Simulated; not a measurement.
# MnBr2 (C2/m): notebook, part 2 of 2

The steps go on from the part before.

## (3) Single point, PBEsol+U, collinear spin, antiferromagnetic start (another cell of the same crystal, with 6 atoms)

input.yaml

```yaml
crystal:
  lattice:
    - [3.51315965, -2.15363675, 0.0]
    - [3.51315965, 2.15363675, 0.0]
    - [-0.0069175, 0.0, 9.90858364]
  atoms:
    - { symbol: Mn, position: [0.0, 0.0, 0.0], spin: 4.0 }
    - { symbol: Mn, position: [0.0, 0.0, 0.5], spin: -4.0 }
    - { symbol: Br, position: [0.6879, 0.6879, 0.14445] }
    - { symbol: Br, position: [0.6879, 0.6879, 0.64445] }
    - { symbol: Br, position: [0.3121, 0.3121, 0.35555] }
    - { symbol: Br, position: [0.3121, 0.3121, 0.85555] }
hamiltonian:
  xc: pbesol
  pseudopotentials: { kind: paw }
  hubbard: { sites: [{ species: Mn, l: d, u_eff: 7.0 }] }
magnetization:
  spin_polarized: true
kpoints:
  mp_grid: { grid: [5, 5, 2] }
scf:
  occupations: { method: gaussian, width: 0.05 }
output:
  forces: true
  stress: true
  eigenvalues: true
  write_density: true
  write_potential: true
  elf: true
  volumetric_format: npy
```

Potentials or basis: built-in PAW.

Run with:

```console
$ dft run input.yaml --threads 2 --pin off --max-ram 5632MiB --backend cpu --events-out ev --progress --plain --runs-dir out
```

Output:

```text
Warning: RAYON_NUM_THREADS=2 ignored (pool sized by the plan → 2); use --threads N
Mn: projections on atomic orbitals take those of the free atom [Ne] 3s2 3p6 3d5 4s2, of charge +0.00 (hamiltonian.pseudopotentials.projection_atoms); the dataset's partial waves leave at most 9.0e-7 of an orbital's norm unspanned inside its sphere
Br: projections on atomic orbitals take those of the free atom [Ar 3d10] 4s2 4p5, of charge +0.00 (hamiltonian.pseudopotentials.projection_atoms); the dataset's partial waves leave at most 2.8e-6 of an orbital's norm unspanned inside its sphere
Engine: dft, x86_64-unknown-linux-gnu
Pseudopotentials: kind: paw
Pseudopotential: Mn, paw, valence charge 15, recommended cutoff 420 eV (normal), Mn.paw
Pseudopotential: Br, paw, valence charge 7, recommended cutoff 420 eV (normal), Br.paw
Functional definition: PBEsol
[... 63 lines left out ...]
  E_ewald      = -4138.530080
  E_core_change = 0.708382  (= ΣΔE_core)
  E_smearing   = -0.000000  (= −TS)
  E_closure    = 0.000000  (closes the sum)
  Σ components = -18684.501875   (vs F -18684.501875, Δ=0.00e0)
--- Forces (eV/Å), atoms counted from 1 ---
  atom   1  Mn     0.00000000     0.00000000     0.00000000
  atom   2  Mn     0.00000000     0.00000000     0.00000000
  atom   3  Br    -0.55235454     0.00000000    -1.01770594
  atom   4  Br    -0.55235454     0.00000000    -1.01770594
  atom   5  Br     0.55235454     0.00000000     1.01770594
  atom   6  Br     0.55235454     0.00000000     1.01770594
  max |Σ_I F_I| component: 2.22e-16 eV/Å
--- Stress (GPa, compression-positive) ---
       -1.350153       0.000000      -1.041560
        0.000000      -0.361022       0.000000
       -1.041560       0.000000       5.211461
  P = ⅓ Tr σ = 1.1668 GPa (11.668 kbar)
--- Band table (eV; the first three rows and the last of 36) ---
  k-point 0 ↑: bands = ["-76.2951", "-71.2551", "-45.1835", "-45.1523", "-45.0983", "-40.2204", "-40.1867", "-40.1404", "-9.3878", "-8.9545", "-8.4677", "-7.9064", "-1.4049", "-1.3523", "-1.2462", "-1.0002", "-0.9891", "1.6597", "2.6972", "3.1825", "3.1907", "3.4819", "3.4974", "3.7129", "4.0187", "4.5808", "4.6340", "4.7646", "5.3751", "7.8973", "9.7582", "9.8337", "10.0844", "10.1850", "10.3969", "10.5163", "10.5318", "11.1812", "11.5617", "12.4368"]
  k-point 1 ↑: bands = ["-76.2951", "-71.2551", "-45.1835", "-45.1523", "-45.0983", "-40.2204", "-40.1867", "-40.1404", "-9.2471", "-9.2075", "-8.1392", "-8.1248", "-1.4041", "-1.3522", "-1.2396", "-1.0002", "-0.9888", "1.9160", "2.0232", "3.1385", "3.4415", "3.5774", "3.8472", "3.8706", "4.2715", "4.4562", "4.4604", "4.7307", "4.8581", "8.6489", "8.9947", "9.8374", "10.0854", "10.1756", "10.4618", "10.4969", "10.6195", "11.1284", "11.6332", "12.3228"]
  k-point 2 ↑: bands = ["-76.2950", "-71.2551", "-45.1835", "-45.1525", "-45.0985", "-40.2204", "-40.1870", "-40.1407", "-9.2170", "-8.8619", "-8.4290", "-8.0086", "-1.3463", "-1.2766", "-1.1614", "-1.0258", "-0.9795", "1.7169", "1.9004", "2.4363", "2.6859", "3.1149", "3.5514", "3.6355", "3.8577", "4.4716", "4.6165", "4.8675", "5.1963", "9.0393", "9.6232", "10.0631", "10.2451", "10.3193", "10.4731", "10.5684", "10.9524", "11.1560", "11.7101", "12.7183"]
  k-point 17 ↓: bands = ["-76.2950", "-71.2551", "-45.1836", "-45.1527", "-45.0991", "-40.2204", "-40.1874", "-40.1418", "-8.7218", "-8.6762", "-8.3156", "-8.2224", "-1.1868", "-1.1730", "-1.0084", "-0.9101", "-0.9083", "1.1304", "1.1951", "1.9215", "1.9371", "2.3803", "2.3886", "3.4245", "3.4304", "3.8707", "3.9850", "5.1119", "5.1833", "9.6837", "10.0380", "10.2689", "10.3817", "10.4456", "10.6820", "11.1043", "11.5192", "11.5607", "13.0299", "13.2975"]
Occupation matrices written to <dir>
```

v_z.tsv:

```text
# z_ang	v_es[eV]	v_tot_up[eV]	v_tot_dn[eV]
# format = dft-planar-average/11
# xc	pbesol
# density_cutoff_ev	1680
# datasets	Mn=:simpson_from_first_knot:soft:shift=-858434	Br=:simpson_from_first_knot:soft:shift=-391250
# lattice	3.513159650	-2.153636750	0.000000000
# lattice	3.513159650	2.153636750	0.000000000
# lattice	-0.006917500	0.000000000	9.908583640
# sites	6
# site	25	0.000000000	0.000000000	0.000000000
# site	25	-0.003458750	0.000000000	4.954291820
# site	35	4.832405814	0.000000000	1.431294907
# site	35	4.828947064	0.000000000	6.385586727
# site	35	2.190454736	0.000000000	3.522996913
# site	35	2.186995986	0.000000000	8.477288733
0.000000	5.095629e-1	-9.990334e0	-9.004518e0
0.137619	6.903071e-1	-9.776013e0	-8.793131e0
0.275239	1.206083e0	-9.176382e0	-8.202858e0
0.412858	2.013449e0	-8.266588e0	-7.308082e0
0.550477	2.829101e0	-7.350958e0	-6.431524e0
0.688096	3.077427e0	-7.008873e0	-6.174885e0
[... 64 lines left out ...]
9.633348	1.206083e0	-9.176382e0	-8.202858e0
9.770967	6.903071e-1	-9.776013e0	-8.793131e0
```

Wall time 5.1 s (2 threads of Intel Xeon Platinum 8488C (Sapphire Rapids), shared host); peak memory 0.63 GiB.

Results:

* Free energy: -18684.5019 eV
* Pressure: 1.2 GPa
* Largest force: 1.158 eV/Å
* Band gap on the k mesh: 2.50 eV
* Net moment: 0.00 μB per cell
* Absolute moment: 10.04 μB per cell
* Site moments: Mn +4.60, -4.60; Br +0.00, -0.00 μB

Forces on the atoms (eV/Å):
```
Mn   0.000  0.000  0.000
Mn   0.000  0.000  0.000
Br  -0.552  0.000 -1.018
Br  -0.552  0.000 -1.018
Br   0.552  0.000  1.018
Br   0.552  0.000  1.018
```

Stress tensor (GPa, compression positive):
```
-1.35  0.00 -1.04
 0.00 -0.36  0.00
-1.04  0.00  5.21
```

Levels at points of the mesh, in eV from the valence-band top:
Spin up:
```csv
k point,band 27,band 28,band 29,band 30,band 31,band 32
"(0.00, 0.00, 0.00)",-0.76,-0.63,-0.02,2.50,4.37,4.44
"(0.00, 0.00, -0.50)",-0.93,-0.66,-0.53,3.26,3.60,4.44
```
Spin down:
```tsv
k point	band 26	band 27	band 28	band 29	band 30	band 31	band 32	band 33
(0.00, 0.00, 0.00)	-0.81	-0.76	-0.63	-0.02	2.50	4.37	4.44	4.69
(0.00, 0.00, -0.50)	-0.94	-0.93	-0.66	-0.53	3.26	3.60	4.44	4.69
```

Eigenvalues of the final occupation matrices:
| site | spin | trace | eigenvalues |
| --- | --- | --- | --- |
| site 1 | 1 | 4.99 | 1.00 1.00 1.00 1.00 1.00 |
| site 1 | 2 | 0.15 | 0.01 0.01 0.01 0.05 0.08 |
| site 2 | 1 | 0.15 | 0.01 0.01 0.01 0.05 0.08 |
| site 2 | 2 | 4.99 | 1.00 1.00 1.00 1.00 1.00 |

Caveat: the magnetic or orbital state may not be the lowest; odd divisions of the mesh miss points on the zone boundary, where band edges often lie, so the gap on the mesh can be too wide; the PAW data sets come from PBE, with cores solved anew for the run's functional, which leaves a small shift of forces and pressure; forces of over 1 eV/Å show positions far from the minimum, so gaps and moduli don't describe the material at rest. The state reached can hang on the start; a lower one may exist.

## (4) Single point, PBEsol+U, collinear spin, ferrimagnetic start (another cell of the same crystal, with 6 atoms)

input.yaml, as its differences from that of step 3:

```diff
@@ -7,3 +7,3 @@
     - { symbol: Mn, position: [0.0, 0.0, 0.0], spin: 4.0 }
-    - { symbol: Mn, position: [0.0, 0.0, 0.5], spin: -4.0 }
+    - { symbol: Mn, position: [0.0, 0.0, 0.5], spin: -2.0 }
     - { symbol: Br, position: [0.6879, 0.6879, 0.14445] }
```

Run with:

```console
$ dft run input.yaml --threads 2 --pin off --max-ram 5632MiB --backend cpu --events-out ev --progress --plain --runs-dir out
```

It took 9.2 s on 2 threads of Intel Xeon Platinum 8488C (Sapphire Rapids), shared host; peak memory 0.64 GiB.

Results (log left out):

```
Free energy            : -18684.5019 eV
Pressure               : 1.2 GPa
Largest force          : 1.158 eV/Å
Band gap on the k mesh : 2.50 eV
Net moment             : 0.00 μB per cell
Absolute moment        : 10.04 μB per cell
Site moments           : Mn +4.60, -4.60; Br +0.00, -0.00 μB
```

Forces in eV/Å, atoms in the order of the input:
```
Mn   0.000  0.000  0.000
Mn   0.000  0.000  0.000
Br  -0.552  0.000 -1.018
Br  -0.552  0.000 -1.018
Br   0.552  0.000  1.018
Br   0.552  0.000  1.018
```

Stress tensor (GPa, compression positive):
```
-1.35  0.00 -1.04
 0.00 -0.36  0.00
-1.04  0.00  5.21
```

Levels at points of the mesh, in eV from the valence-band top:
Spin up:
| k point | band 26 | band 27 | band 28 | band 29 | band 30 | band 31 | band 32 | band 33 |
| --- | --- | --- | --- | --- | --- | --- | --- | --- |
| (0.00, 0.00, 0.00) | -0.81 | -0.76 | -0.63 | -0.02 | 2.50 | 4.37 | 4.44 | 4.69 |
| (0.00, 0.00, -0.50) | -0.94 | -0.93 | -0.66 | -0.53 | 3.26 | 3.60 | 4.44 | 4.69 |
Spin down:
| k point | band 27 | band 28 | band 29 | band 30 | band 31 | band 32 |
| --- | --- | --- | --- | --- | --- | --- |
| (0.00, 0.00, 0.00) | -0.76 | -0.63 | -0.02 | 2.50 | 4.37 | 4.44 |
| (0.00, 0.00, -0.50) | -0.93 | -0.66 | -0.53 | 3.26 | 3.60 | 4.44 |

Eigenvalues of the final occupation matrices:
```
  site  spin  trace               eigenvalues
site 1     1   4.99  1.00 1.00 1.00 1.00 1.00
site 1     2   0.15  0.01 0.01 0.01 0.05 0.08
site 2     1   0.15  0.01 0.01 0.01 0.05 0.08
site 2     2   4.99  1.00 1.00 1.00 1.00 1.00
```

Caveat: the magnetic or orbital state may not be the lowest; odd divisions of the mesh miss points on the zone boundary, where band edges often lie, so the gap on the mesh can be too wide; the PAW data sets come from PBE, with cores solved anew for the run's functional, which leaves a small shift of forces and pressure; forces of over 1 eV/Å show positions far from the minimum, so gaps and moduli don't describe the material at rest.

## (5) The runs side by side

```tsv
spin	U	gap on the mesh (eV)	pressure (GPa)	moment (μB)	largest force (eV/Å)
collinear, antiferromagnetic start	Mn d U = 4 eV	2.48	0.1	0.00	1.23
collinear, antiferromagnetic start	Mn d U = 7 eV	2.50	1.2	0.00	1.16
collinear, ferrimagnetic start	Mn d U = 7 eV	2.50	1.2	0.00	1.16
```

Alike in all rows: task single point; level PBEsol+U; potentials or basis built-in PAW; cell another cell of the same crystal, with 6 atoms; k mesh 5 × 5 × 2; cutoff (eV) 420; smearing gaussian 0.05 eV.

Caveats: the magnetic or orbital state may not be the lowest; odd divisions of the mesh miss points on the zone boundary, where band edges often lie, so the gap on the mesh can be too wide; the PAW data sets come from PBE, with cores solved anew for the run's functional, which leaves a small shift of forces and pressure; forces of over 1 eV/Å show positions far from the minimum, so gaps and moduli don't describe the material at rest.

Total energies depend on the potentials used, so only differences within one code and one set of settings carry meaning.
